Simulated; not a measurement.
input.yaml

```yaml
crystal:
  lattice:
    - [-1.5786189546, 1.5786189546, 1.5786189546]
    - [1.5786189546, -1.5786189546, 1.5786189546]
    - [1.5786189546, 1.5786189546, -1.5786189546]
  atoms:
    - { symbol: Nb, position: [0.0, 0.0, 0.0] }
hamiltonian:
  xc: lda
  pseudopotentials:
    kind: paw
    paw:
      Nb: "pseudopotentials/Nb.paw"
basis:
  ecutwfc: 420
  fft_grid_basis: typed
kpoints:
  mp_grid: { grid: [22, 22, 22], shift: [0, 0, 0] }
magnetization:
  spin_polarized: false
scf:
  occupations: { method: fermi_dirac, width: 0.1 }
output:
  stress: true
```

Output

```
Warning: the record states the generating functional pbe (its physics header spells it `PBE`), which answers neither for hamiltonian.xc's functional nor for the lda family's — results may be inconsistent (PPs are generated against a specific XC)
Engine: dft, x86_64-unknown-linux-gnu
Pseudopotentials: kind: paw
Pseudopotential: Nb, paw, valence charge 13, recommended cutoff 420 eV (normal) 
Functional definition: SPW92
  exchange = slater_x
  correlation = pw_c
Crystal: 1 atoms, lattice volume = 15.736 Å³
Basis set: ecut = 420 eV, 321 PW (Γ)
Bands: 11, of which v1, the nominal top of the filled ones, is band 7 counted from 1 (6 counted from 0)
Symmetry: 48 space group operations
Space group: Im-3m (ITA 229), of the structure as read, at distance tolerance 2.5e-5 Å
k-points: 328 of 10648
Non-local potential: Nb, projectors of the file, l = 0: 3, l = 1: 2, l = 2: 2, l = 3: 1
PAW form: soft (Blöchl's): semilocal exchange-correlation on the pseudo side does not see the compensation charge
PAW frozen core: Nb, regenerated for the run's functional, and the local potential with it (the file was generated under x = pbe(κ = 0.804, μ = 0.2195149727645171), c = pbe(β = 0.06672455060314922))
PAW one-centre angular grid: Nb, 590 points (default); XC on 64 Gauss nodes
Initial density: superposition of atomic densities (neutral atoms: chi_scale 0, normalization atom), corrected by the library's trained network
Initial wavefunctions: pseudopotential atomic-orbital guess
Functional: x = slater, c = lda
SCF iter   1: F=—  HF=-4442.543779 eV  |F-HF|=—  |Δ(HF+E_count)|=         —  Δρ=7.07e-3  dr2=1.96e-3  ethr=1.77e-3  ⟨swp⟩=5.0  Hψ=21150  notcnv=0
SCF iter   2: F=—  HF=-4442.543465 eV  |F-HF|=—  |Δ(HF+E_count)|=   3.14e-4  Δρ=3.40e-3  dr2=4.19e-4  ethr=1.51e-5  ⟨swp⟩=1.7  Hψ=6722  notcnv=0
SCF iter   3: F=—  HF=-4442.543406 eV  |F-HF|=—  |Δ(HF+E_count)|=   5.91e-5  Δρ=3.77e-4  dr2=1.51e-5  ethr=3.22e-6  ⟨swp⟩=2.0  Hψ=5050  notcnv=0
SCF iter   4: F=—  HF=-4442.543400 eV  |F-HF|=—  |Δ(HF+E_count)|=   6.25e-6  Δρ=9.92e-5  dr2=6.24e-7  ethr=1.16e-7  ⟨swp⟩=2.0  Hψ=5206  notcnv=0
iter 5 did not close the SCF: its close was put off for the readings that it lacked (scf_convergence_deferred on its scf_iter line)
SCF iter   5: F=-4442.543400 eV  HF=-4442.543400 eV  |F-HF|=6.84e-8  |Δ(HF+E_count)|=   6.87e-8  Δρ=3.59e-5  dr2=8.91e-8  ethr=4.80e-9  ⟨swp⟩=2.0  Hψ=5713  notcnv=0
SCF iter   6: F=-4442.543400 eV  HF=-4442.543400 eV  |F-HF|=4.36e-9  |Δ(HF+E_count)|=   4.00e-8  Δρ=9.27e-6  dr2=5.67e-9  ethr=6.86e-10  ⟨swp⟩=2.0  Hψ=12761  notcnv=0
SCF 1 converged in 6 iterations: F = -4442.543400 eV  dr2 = 5.67e-9
SCF converged after 6 iterations
Free energy (F): -4442.543400 eV
Harris-Foulkes:  -4442.543400 eV  (|F-HF|=4.36e-9)
Internal energy: -4442.501725 eV  (E = F + TS)
E sigma→0 (E₀):  -4442.522562 eV
Entropy (-TS):   -0.041675 eV (-41.675 meV/atom)
Fermi energy:    20.491462 eV
--- Per-component energies (eV) ---
  E_band       = -31.476457
  E_kinetic    = 401.539380
  E_local      = -619.167194  (includes V_loc(G=0)·N_el)
  E_nonlocal   = 125.591728
  E_hartree    = 194.012851
  E_xc         = -176.585795
  E_vxc        = -215.457664  (∫ρ·V_xc dr)
  E_paw        = -2965.791766  (= ΣΔE_a)
  E_vpaw       = -112.006926  (= ΣTr[D̂ρ^β])
  E_aug_tail   = 0.000006  (compensation charges beyond the density's cutoff)
  E_ewald      = -1402.526629
  E_core_change = 0.425694  (= ΣΔE_core)
  E_smearing   = -0.041675  (= −TS)
  E_closure    = 0.000000  (closes the sum)
  Σ components = -4442.543400   (vs F -4442.543400, Δ=0.00e0)
--- Stress (GPa, compression-positive) ---
       18.889890      -0.000000       0.000000
        0.000000      18.889890      -0.000000
       -0.000000       0.000000      18.889890
  P = ⅓ Tr σ = 18.8899 GPa (188.899 kbar)
```

The run behind this took 4.7 s of wall time on one thread (processor not recorded). The program was a development build.
